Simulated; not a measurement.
GeBr$_{4}$ (C2) at 2 levels of theory

One geometry, relaxed with PBE; plane waves with PAW potentials, scalar-relativistic. No spin polarisation. Gaps are the least over mesh and band path; pressure is positive in compression.

Space group C2 (No. 5). a = 12.764 Å, b = 6.634 Å, c = 6.705 Å, α = 90.00°, β = 121.18°, γ = 90.00°
```json
{"atom": "Ge", "site": "2a", "symmetry": "2", "x": "0.0000", "y": "0.9999", "z": "0.0000"}
{"atom": "Br", "site": "4c", "symmetry": "1", "x": "0.1249", "y": "0.2002", "z": "0.9288"}
{"atom": "Br", "site": "4c", "symmetry": "1", "x": "0.1201", "y": "0.7998", "z": "0.3205"}
```

| level | cutoff (eV) | k mesh | gap (eV) | pressure (GPa) |
| --- | --- | --- | --- | --- |
| PBE | 420 | 4×4×4 | 3.04 | 0.0 |

**Question.** What comes out on the same cell with r2SCAN?

**Answer.**
```tsv
level	cutoff (eV)	k mesh	gap (eV)	pressure (GPa)
r2SCAN	500	4×4×4	3.51	-0.9
```

The cell holds layers, chains or molecules and no dispersion correction was added, so their binding is poorly described.

The structure comes from a generated guess; another structure or a mixture of phases may lie lower.

Wall times with 5 atoms in the input, where recorded: PBE cell relaxation (2 runs), 9.6 to 25 s each; PBE single point, 3.2 min; r2SCAN single point, 5.6 min. They ran on one thread of Intel Xeon at 2.7 GHz. Each time covers all that its run computed. The hosts were shared, so the times are rough. The program was a development build.
